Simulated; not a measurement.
Computed with an electronic-structure code, DFT PBE, scalar-relativistic, plane waves, PAW. Several structures of HfSi₂N₂ were relaxed, and the powder pattern of one of them was computed from 10° to 70° in 2θ (λ = 1.5406 Å; lines under 1 % are left out).

Cu Kα1 powder pattern (kinematic, no thermal factors).
2θ (°) (relative intensity): 17.14 (23), 25.84 (48), 34.69 (29), 35.69 (27), 36.76 (92), 39.84 (100), 43.75 (6), 44.58 (46), 50.62 (25), 53.12 (3), 57.69 (29), 62.89 (4), 64.11 (17), 64.81 (15), 65.65 (20), 66.91 (6)

Question: Which structure gives it?
A.

```cif
data_structure
_symmetry_space_group_name_H-M 'I4/mmm'
_symmetry_Int_Tables_number 139
_cell_length_a 4.2798
_cell_length_b 4.2798
_cell_length_c 7.8634
_cell_angle_alpha 90.000
_cell_angle_beta 90.000
_cell_angle_gamma 90.000
_cell_volume 144.03
loop_
_atom_site_label
_atom_site_type_symbol
_atom_site_symmetry_multiplicity
_atom_site_Wyckoff_symbol
_atom_site_fract_x
_atom_site_fract_y
_atom_site_fract_z
_atom_site_occupancy
Hf1 Hf 2 a 0.00000 0.00000 0.00000 1
Si1 Si 4 e 0.00000 0.00000 0.35828 1
N1 N 4 c 0.00000 0.50000 0.00000 1
```

B.

```cif
data_structure
_symmetry_space_group_name_H-M 'Cmmm'
_symmetry_Int_Tables_number 65
_cell_length_a 3.0866
_cell_length_b 16.0479
_cell_length_c 2.9541
_cell_angle_alpha 90.000
_cell_angle_beta 90.000
_cell_angle_gamma 90.000
_cell_volume 146.33
loop_
_atom_site_label
_atom_site_type_symbol
_atom_site_symmetry_multiplicity
_atom_site_Wyckoff_symbol
_atom_site_fract_x
_atom_site_fract_y
_atom_site_fract_z
_atom_site_occupancy
Hf1 Hf 2 a 0.00000 0.00000 0.00000 1
Si1 Si 4 i 0.50000 0.30815 0.00000 1
N1 N 4 j 0.50000 0.04660 0.50000 1
```

C.

```cif
data_structure
_symmetry_space_group_name_H-M 'Fmmm'
_symmetry_Int_Tables_number 69
_cell_length_a 4.5892
_cell_length_b 6.8408
_cell_length_c 7.6113
_cell_angle_alpha 90.000
_cell_angle_beta 90.000
_cell_angle_gamma 90.000
_cell_volume 238.95
loop_
_atom_site_label
_atom_site_type_symbol
_atom_site_symmetry_multiplicity
_atom_site_Wyckoff_symbol
_atom_site_fract_x
_atom_site_fract_y
_atom_site_fract_z
_atom_site_occupancy
Hf1 Hf 4 a 0.00000 0.00000 0.00000 1
Si1 Si 8 f 0.75000 0.25000 0.25000 1
N1 N 8 i 0.00000 0.00000 0.32321 1
```

D.

```cif
data_structure
_symmetry_space_group_name_H-M 'P-3m1'
_symmetry_Int_Tables_number 164
_cell_length_a 2.9028
_cell_length_b 2.9028
_cell_length_c 10.3365
_cell_angle_alpha 90.000
_cell_angle_beta 90.000
_cell_angle_gamma 120.000
_cell_volume 75.43
loop_
_atom_site_label
_atom_site_type_symbol
_atom_site_symmetry_multiplicity
_atom_site_Wyckoff_symbol
_atom_site_fract_x
_atom_site_fract_y
_atom_site_fract_z
_atom_site_occupancy
Hf1 Hf 1 a 0.00000 0.00000 0.00000 1
Si1 Si 2 d 0.66667 0.33333 0.74628 1
N1 N 2 d 0.66667 0.33333 0.31194 1
```

Answer: D. Its strongest line, at 2θ = 39.84°, has d = λ/(2 sin θ) = 2.261 Å and is the (1 0 2) reflection of the conventional P-3m1 cell with a = 2.903 Å, c = 10.336 Å. The others have their strongest lines at 23.6° (A); 11.0° (B); 26.1° (C).

The cells needn't be stable.
